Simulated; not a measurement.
This log comes from an electronic-structure code, run on Zn2SeS, ordered on the wurtzite lattice (P3m1) with 4 atoms a cell. Cell and atoms come from a relaxation with r2SCAN.

Structure:
```
S Se Zn
1.0
     3.90302    0.00000    0.00000
    -1.95151    3.38011    0.00000
     0.00000    0.00000    6.41090
S Se Zn
1 1 2
Direct
  0.66667 0.33333 0.00093
  0.33333 0.66667 0.49783
  0.66667 0.33333 0.63684
  0.33333 0.66667 0.11440
```

Main lines of the log:
```
scf.n_extra_bands = 5 over 23 filled bands (N_el = 46.0): the run solves 28 bands
Pseudopotential: S, paw, valence charge 6, recommended cutoff 420 eV (normal)
Pseudopotential: Se, paw, valence charge 16, recommended cutoff 420 eV (normal)
Pseudopotential: Zn, paw, valence charge 12, recommended cutoff 420 eV (normal)
Functional definition: PBE0
Crystal: 4 atoms, lattice volume = 84.577 Å³
Basis set: ecut = 420 eV, 1677 PW (Γ)
Symmetry: 6 space group operations
Space group: P3m1 (ITA 156)
k-points: 24 of 144 (time reversal used)
[warm-up without exact exchange]
SCF 1 stopped early in 3 iterations: F = -13012.185320 eV  dr2 = 1.14e-5
[exact exchange on]
preconditioner: auto → none  [insulator: Δε(μ)=3.242 eV  ℏωp=24.2 eV]
SCF 2 stopped early in 6 iterations: F = -13014.791038 eV  dr2 = 8.00e-6
hybrid outer 1: dexx = +3.175e-2 eV, tail = 1.37e-4 eV
SCF 3 converged in 6 iterations: F = -13014.790235 eV  dr2 = 8.34e-10
hybrid outer 2: dexx = +2.457e-6 eV, tail = 6.80e-8 eV, Δε = 4.50e-3 eV, ΔF = 1.37e-3 eV/Å
NSCF: frozen V_eff on 6 k-points
Free energy (F): -13014.790235 eV
Fermi energy:    5.549513 eV
--- Per-component energies (eV) ---
  E_band       = -499.971053
  E_kinetic    = 487.140276
  E_local      = -6686.375626
  E_nonlocal   = 669.931299
  E_hartree    = 3024.075250
  E_xc         = -364.993121
  E_vxc        = -223.289256
  E_exx        = -182.471115
  E_paw        = -6104.474639
  E_vpaw       = -430.584718
  E_ewald      = -3857.598843
  E_core_change = -0.022424
--- Forces (eV/Å), atoms counted from 1 ---
  atom   1  S       0.00000      0.00000      0.01730
  atom   2  Se      0.00000      0.00000    -0.00801
  atom   3  Zn      0.00000      0.00000    -0.00796
  atom   4  Zn      0.00000      0.00000    -0.00141
--- Stress (GPa, compression-positive) ---
        1.152934       0.000000       0.000000
        0.000000       1.152934       0.000000
        0.000000       0.000000       1.097762
  P = ⅓ Tr σ = 1.1345 GPa (11.345 kbar)
--- Band table (eV; the first three rows and the last of 24) ---
  k-point 0: bands = […, -0.3670, 4.2036, 4.2036, 5.2324, 5.5495, 5.5495, 8.8552, 9.9981, 13.2617, 13.2617, …]
  k-point 1: bands = […, 0.4104, 4.0191, 4.2846, 4.2846, 5.4414, 5.4414, 9.7142, 10.2814, 13.2315, 13.3571, …]
  k-point 2: bands = […, 1.9283, 2.2279, 4.3832, 4.3832, 5.3164, 5.3164, 10.1551, 10.6903, 13.5600, 13.6119, …]
  k-point 23: bands = […, 0.0432, 0.2697, 1.7953, 2.2702, 3.6956, 4.1222, 11.2937, 11.3931, 13.0500, 13.4656, …]
```

Levels at the listed points, from bands.tsv (eV from the Fermi energy, bands near the gap, counted from 0):
```tsv
# k_distance	band_18	band_19	band_20	band_21	band_22	band_23	band_24	band_25	band_26
# fermi_ev = 5.549513
# [0, 0, 0] at k_distance = 0.000000
# [0.5, 0, 0] at k_distance = 0.929435
# [0.3333333333, 0.3333333333, 0] at k_distance = 1.466044
# [0, 0, 0.5] at k_distance = 2.645847
# [0.5, 0, 0.5] at k_distance = 3.575282
# [0.3333333333, 0.3333333333, 0.5] at k_distance = 4.111891
# levels_relative_to = fermi_ev
0.000	-1.346	-1.346	-0.317	0.000	0.000	3.306	4.449	7.712	7.712
0.929	-4.734	-3.740	-2.673	-2.032	-1.047	4.882	5.628	6.446	8.330
1.466	-4.777	-4.343	-2.900	-2.566	-2.479	5.479	7.308	7.807	9.280
2.646	-3.322	-1.166	-1.166	-0.233	-0.233	4.606	5.141	8.011	8.062
3.575	-5.486	-2.313	-2.185	-1.755	-1.537	4.735	4.814	6.436	6.671
4.112	-5.280	-3.754	-3.279	-1.854	-1.427	5.744	5.844	7.501	7.916
```
In order the rows are Γ, M, K, A, L, H.

Task: Write the input file that gave this output.

Result:
```yaml
crystal:
  # lattice and atoms as above
kpoints:
  mp_grid: { grid: [6, 6, 4] }
  band_path:
    path:
      - [0.0, 0.0, 0.0]
      - [0.5, 0.0, 0.0]
      - [0.3333333333, 0.3333333333, 0.0]
      - [0.0, 0.0, 0.5]
      - [0.5, 0.0, 0.5]
      - [0.3333333333, 0.3333333333, 0.5]
    npoints: 1
hamiltonian:
  xc: pbe0
scf:
  occupations: { method: fixed }
  n_extra_bands: 5
output:
  forces: true
  stress: true
  eigenvalues: true
```
The exchange loop and the term E_exx show exact exchange. A single point prints forces and stress when the output block asks for them. Keys that only write grids to files are left aside. This is the file that was run; thresholds and some counts can't be read off the log exactly.

Command: `dft run input.yaml --threads 2 --pin off --max-ram 2211MiB --backend cpu --events-out ev --progress --plain --runs-dir out`. Wall time 9.1 min on 2 threads of Intel(R) Xeon(R) Processor @ 2.50GHz (Skylake/Cascade Lake), with other jobs on the host, load about 0.9 per core; peak host memory 1.8 GiB.

The calculation is spin-unpolarised, and the structure need not be a phase that has been made.

Spin-orbit coupling is left out.

The program warns that its thresholds are loose for a hybrid's stress.

The meshes of the hybrids are coarse, so their gaps aren't converged to the digits shown.
